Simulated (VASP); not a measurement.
**B9HN9: single point with r2SCAN**

Slab: B9HN9, a slab with vacuum.

```
B N H
1.0
     7.53000    0.00000    0.00000
    -3.76500    6.52117    0.00000
     0.00000    0.00000   11.00000
B N H
9 9 1
Direct
  0.99192 0.99553 0.08536
  0.99192 0.32972 0.08536
  0.99221 0.66277 0.08256
  0.32522 0.99552 0.08539
  0.32550 0.32942 0.10376
  0.32522 0.66304 0.08539
  0.65885 0.99609 0.08671
  0.65943 0.32973 0.08526
  0.65943 0.66303 0.08526
  0.21324 0.10484 0.08683
  0.21324 0.44172 0.08683
  0.21435 0.77384 0.08279
  0.54768 0.10726 0.08683
  0.55008 0.44171 0.08672
  0.54768 0.77376 0.08683
  0.88118 0.10726 0.08681
  0.88113 0.44062 0.08276
  0.88113 0.77384 0.08276
  0.32577 0.32955 0.23486
```

The cell was built by a generator and needn't be a form met in nature.

- Program: VASP 6.6.1
- Task: single point
- Functional: r2SCAN
- Potentials or basis: VASP PAW PBE potentials, release 64 (B, N, H)
- Cutoff: 520 eV
- k mesh: 2 × 2 × 1
- Occupations: gaussian, width 0.05 eV
- Spin: collinear spin, typed start
- Starting moments: [0.0, 0.0, 0.0, 0.0, 0.0, 0.0, 0.0, 0.0, 0.0, 0.0, 0.0, 0.0, 0.0, 0.0, 0.0, 0.0, 0.0, 0.0, 1.0] μB

- Largest force: 0.042 eV/Å
- Band gap on the k mesh: 1.68 eV, indirect (least direct gap 1.79 eV)
- Net moment: 1.00 μB per cell
- Site moments: B -0.00, +0.00, -0.02; N +0.10, +0.01, +0.02; H +0.27 μB
- Valence electrons inside the program's atomic spheres: B 2.15, 2.14, 2.12, 2.13; N 4.04, 4.06, 4.05; H 0.48

Forces in eV/Å, atoms in the order of the input:
```
B   -0.005 -0.001 -0.006
B   -0.004 -0.004 -0.006
B   -0.002 -0.001  0.005
B    0.007  0.002 -0.008
B    0.005  0.003 -0.042
B    0.005  0.005 -0.008
B    0.000  0.000  0.013
B    0.002 -0.007  0.005
B   -0.005  0.005  0.005
N   -0.004  0.015  0.008
N    0.011 -0.011  0.008
N   -0.009 -0.005  0.003
N   -0.002  0.004 -0.004
N   -0.010 -0.006  0.002
N    0.003 -0.004 -0.004
N    0.005  0.003  0.000
N   -0.001  0.006 -0.004
N    0.004 -0.004 -0.004
H   -0.001  0.000  0.039
```

Levels at points of the mesh, in eV from the valence-band top:
Spin up:
| k point | band 33 | band 34 | band 35 | band 36 | band 37 | band 38 | band 39 | band 40 | band 41 | band 42 |
| --- | --- | --- | --- | --- | --- | --- | --- | --- | --- | --- |
| (0.00, 0.00, 0.00) | -1.63 | -1.63 | -0.35 | -0.35 | -0.30 | 5.01 | 5.14 | 5.63 | 6.40 | 7.15 |
| (0.50, 0.00, 0.00) | -1.44 | -1.43 | -1.35 | -1.24 | 0.00 | 5.25 | 5.80 | 5.87 | 5.88 | 5.90 |
| (0.00, 0.50, 0.00) | -1.44 | -1.43 | -1.35 | -1.24 | 0.00 | 5.25 | 5.80 | 5.87 | 5.88 | 5.90 |
Spin down:
```tsv
k point	band 32	band 33	band 34	band 35	band 36	band 37	band 38	band 39	band 40	band 41
(0.00, 0.00, 0.00)	-2.77	-1.59	-1.59	-0.16	-0.16	1.68	5.04	5.13	5.83	6.44
(0.50, 0.00, 0.00)	-1.62	-1.31	-1.26	-1.18	-1.08	1.79	5.29	5.82	5.90	5.93
(0.00, 0.50, 0.00)	-1.62	-1.31	-1.26	-1.18	-1.08	1.79	5.29	5.82	5.90	5.93
```

Run time: 17 min on 1 thread of Intel(R) Xeon(R) Platinum 8488C (Sapphire Rapids), with other jobs on the host, peak memory 0.97 GiB.

Caveat: the k mesh is coarse (spacing up to 0.48 Å⁻¹), so the values aren't converged; the PAW data sets were made with another functional, which shifts forces and pressure a little. r2SCAN opens gaps a little over a GGA but as a rule still falls short of measured ones.
